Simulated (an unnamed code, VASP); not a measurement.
# Two plane-wave programs on SrTe

INCAR

```
SYSTEM = SrTe
  ALGO = Normal
  EDIFF = 1E-7
  ENCUT = 520
  ISIF = 2
  ISMEAR = 0
  LASPH = .TRUE.
  LCHARG = .FALSE.
  LMIXTAU = .TRUE.
  LREAL = .FALSE.
  LWAVE = .FALSE.
  METAGGA = R2SCAN
  NBANDS = 15
  NELM = 80
  PREC = Accurate
  SIGMA = 0.05
```

Contents of KPOINTS:

```
k-points
0
G
  8 8 8
  0 0 0
```

Contents of POSCAR:

```
SrTe
1.0
    4.1311455188      0.0000000000      0.0000000000
    0.0000000000      4.1311455188      0.0000000000
    0.0000000000      0.0000000000      4.1311455188
Sr Te
1 1
Direct
    0.0000000000      0.0000000000      0.0000000000
    0.5000000000      0.5000000000      0.5000000000
```

Input for the unnamed code:

```yaml
crystal:
  lattice:
    - [4.1311455188, 0.0, 0.0]
    - [0.0, 4.1311455188, 0.0]
    - [0.0, 0.0, 4.1311455188]
  atoms:
    - { symbol: Sr, position: [0.0, 0.0, 0.0] }
    - { symbol: Te, position: [0.5, 0.5, 0.5] }
basis:
  ecutwfc: 500
  ecutrho_ratio: 4
kpoints:
  mp_grid: { grid: [8, 8, 8] }
hamiltonian:
  xc: r2scan
scf:
  occupations: { method: gaussian, width: 0.05 }
output:
  forces: true
  stress: true
  eigenvalues: true
  write_density: true
  write_potential: true
  elf: true
  volumetric_format: npy
```

Alike in both runs: task single point; functional r2SCAN; k mesh 8 × 8 × 8; occupations gaussian, width 0.05 eV; no spin polarisation.

|  | VASP | unnamed code |
| --- | --- | --- |
| version | VASP 6.6.1 | unnamed code |
| potentials or method | VASP PAW PBE potentials, release 64 (Sr_sv, Te) | scalar-relativistic, plane waves, PAW |
| plane-wave cutoff (eV) | 520 | 500 |
| valence electrons in the cell | 16 | 26 |

|  | VASP | unnamed code | unnamed code less VASP |
| --- | --- | --- | --- |
| gap on the k mesh at the Fermi level (eV) | 0.95 | 0.97 | +0.014 |
| least direct gap on the mesh (eV) | 0.95 | 0.97 | +0.014 |
| pressure (GPa) | -1.3 | -1.4 | -0.10 |

The two sets of potentials don't hold the same shells in valence.

Caveats: the PAW data sets were made with another functional, which shifts forces and pressure a little (VASP); spin-orbit coupling is left out, which moves the levels of the heavy elements. A k mesh can miss the band edges. r2SCAN opens gaps a little over a GGA but as a rule still falls short of measured ones.

How long it took:

- unnamed code: 7.2 s of wall time on 2 threads (processor not recorded), started by `dft run input.yaml --threads 2 --pin off --max-ram 2662MiB --backend cpu --events-out ev --progress --plain --runs-dir out`.

Each time is that of a single run on a host shared with other jobs, which can slow it. A time includes anything else that the run computed. The unnamed code was a development build.
